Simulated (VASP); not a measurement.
# GaP: hybrid whose share of exact exchange follows its own dielectric constant

GaP, F-43m (no. 216), 2 atoms in the cell. Dielectric-dependent range-separated hybrid (full exchange at short range), share of exact exchange made self-consistent with the dielectric constant; PAW potentials Ga_d, P (PBE set).

Valence electrons counted for the screening: 8; Cycles of the dielectric constant: 3.

## Input

INCAR.step1:
```
ALGO     = Normal         # electronic algorithm
EDIFF    = 1E-8           # SCF threshold, eV
ENCUT    = 450            # plane-wave cutoff, eV
GGA      = PE             # functional
GGA_COMPAT= False        
ISIF     = 2              # what is computed and relaxed
ISMEAR   = 0              # smearing method
KPAR     = 4            
LASPH    = True           # aspherical terms in the spheres
LCALCEPS = True         
LCHARG   = False          # write CHGCAR
LREAL    = False          # projectors in reciprocal space
LWAVE    = True           # write WAVECAR
NELM     = 150            # most SCF steps
PREC     = Accurate       # precision mode
SIGMA    = 0.02           # smearing width, eV
```

INCAR.step2, as INCAR.step1 but for:
```
- EDIFF = 1E-8
+ AEXX = 0.1071
+ BEXX = 1.0
+ EDIFF = 1E-7
+ HFRCUT = -1
+ HFSCREEN = 1.175
+ ISTART = 1
+ LHFCALC = True
+ LMODELHF = True
+ NKRED = 2
+ PRECFOCK = Fast
```

INCAR.step3, as INCAR.step2 but for:
```
- AEXX = 0.1071
- HFSCREEN = 1.175
+ AEXX = 0.1151
+ HFSCREEN = 1.18
```

INCAR.step4, as INCAR.step3 but for:
```
- AEXX = 0.1151
+ AEXX = 0.1153
```

INCAR.step5, as INCAR.step4 but for:
```
- EDIFF = 1E-7
- LCALCEPS = True
- LWAVE = True
- NKRED = 2
+ EDIFF = 1E-6
+ LWAVE = False
```

KPOINTS:
```
k-points
0
Gamma
  4 4 4
```

KPOINTS_OPT:
```
path GXWKGLUWLK,UX
5
line-mode
reciprocal
 0.0000000000  0.0000000000  0.0000000000  G
 0.5000000000  0.0000000000  0.5000000000  X

 0.5000000000  0.0000000000  0.5000000000  X
 0.5000000000  0.2500000000  0.7500000000  W

 0.5000000000  0.2500000000  0.7500000000  W
 0.3750000000  0.3750000000  0.7500000000  K

 0.3750000000  0.3750000000  0.7500000000  K
 0.0000000000  0.0000000000  0.0000000000  G

 0.0000000000  0.0000000000  0.0000000000  G
 0.5000000000  0.5000000000  0.5000000000  L

 0.5000000000  0.5000000000  0.5000000000  L
 0.6250000000  0.2500000000  0.6250000000  U

 0.6250000000  0.2500000000  0.6250000000  U
 0.5000000000  0.2500000000  0.7500000000  W

 0.5000000000  0.2500000000  0.7500000000  W
 0.5000000000  0.5000000000  0.5000000000  L

 0.5000000000  0.5000000000  0.5000000000  L
 0.3750000000  0.3750000000  0.7500000000  K

 0.6250000000  0.2500000000  0.6250000000  U
 0.5000000000  0.0000000000  0.5000000000  X
```

POSCAR:
```
GaP
1.0
    0.0000000000      2.7252500000      2.7252500000
    2.7252500000      0.0000000000      2.7252500000
    2.7252500000      2.7252500000      0.0000000000
Ga P
1 1
Direct
    0.0000000000      0.0000000000      0.0000000000
    0.7500000000      0.7500000000      0.7500000000
```

Commands (each step's output is kept before the next begins):
```
cat potpaw_PBE.64/Ga_d/POTCAR potpaw_PBE.64/P/POTCAR > POTCAR
cp INCAR.step1 INCAR
mpirun -np 4 vasp_std > vasp.out
cp INCAR.step2 INCAR
mpirun -np 4 vasp_std > vasp.out
cp INCAR.step3 INCAR
mpirun -np 4 vasp_std > vasp.out
cp INCAR.step4 INCAR
mpirun -np 4 vasp_std > vasp.out
cp INCAR.step5 INCAR
mpirun -np 4 vasp_std > vasp.out
```

## Result

- Gap, path and mesh (eV): 2.42
- Direct gap, path and mesh (eV): 3.06
- Share of exact exchange (from 1/ε∞): 0.115
- Screening parameter (1/Å): 1.18

Cycles:

| Step | Dielectric constant | Exact exchange at long range | Gap on the mesh (eV) |
|---|---|---|---|
| 0 | 9.33 | - | 1.63 |
| 1 | 8.69 | 0.107 | 2.86 |
| 2 | 8.68 | 0.115 | 2.91 |
| 3 | 8.68 | 0.115 | 2.91 |

Limits: Unscreened exchange converges slowly with the k mesh, and this mesh is modest; the dielectric constant comes from finite fields on this mesh and isn't converged with it; the cycles sample the exchange on half the mesh in each direction and the last run on all of it, so only the last gap is the result.

VASP 6.6.1 took 508 s on 4 cores (Intel Xeon 6975P-C (Granite Rapids)), a shared host.
